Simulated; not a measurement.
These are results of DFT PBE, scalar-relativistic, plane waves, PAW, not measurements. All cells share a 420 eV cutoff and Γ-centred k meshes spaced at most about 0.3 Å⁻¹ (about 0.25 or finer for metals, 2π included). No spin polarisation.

These are static total energies at zero pressure.

Two forms of Hf₂TaN₄ were relaxed alike.

A.

Space group Cmmm (No. 65). a = 6.462 Å, b = 8.789 Å, c = 3.151 Å, α = 90.00°, β = 90.00°, γ = 90.00°
| atom | site | symmetry | x | y | z |
| --- | --- | --- | --- | --- | --- |
| Hf | 4f | ..2/m | 0.2500 | 0.7500 | 0.5000 |
| Ta | 2a | mmm | 0.0000 | 0.0000 | 0.0000 |
| N | 4i | m2m | 0.5000 | 0.2567 | 0.0000 |
| N | 4h | 2mm | 0.2168 | 0.0000 | 0.5000 |

B.

Space group Pbam (No. 55). a = 5.546 Å, b = 9.289 Å, c = 3.155 Å, α = 90.00°, β = 90.00°, γ = 90.00°
```csv
atom,site,symmetry,x,y,z
Hf,4h,..m,0.0810,0.3249,0.5000
Ta,2a,..2/m,0.5000,0.5000,0.0000
N,4g,..m,0.6343,0.7099,0.0000
N,4h,..m,0.2539,0.5429,0.5000
```

Question: Which is lower in energy, and by how much?

Answer: A is lower, by 27 meV/atom. A has space group Cmmm (No. 65), 12.8 Å³/atom and no gap on its mesh; B has space group Pbam (No. 55), 11.6 Å³/atom and no gap. Counting N atoms around Hf and Ta (those within 1.25 times the shortest such distance or 1.15 times the sum of covalent radii; a plus sign parts nearer from farther groups), A has Hf 6, Ta 6 and B has Hf 6+1, Ta 6. The lower one is the more open, so pressure narrows the difference. Both come from invented guesses. The lowest form computed isn't among them: it has space group C2/m (No. 12), 12.6 Å³/atom and lies 59 meV/atom below the best shown.

For metals, differences of a few meV/atom aren't resolved. Spin–orbit coupling, which can matter for Hf and Ta, is left out. A magnetic state wasn't ruled out in cells without spin, among them Cmmm. Cells relaxed within their symmetry can be saddle points. Some candidate types were left out of the draw beforehand, so a known form may be missing.
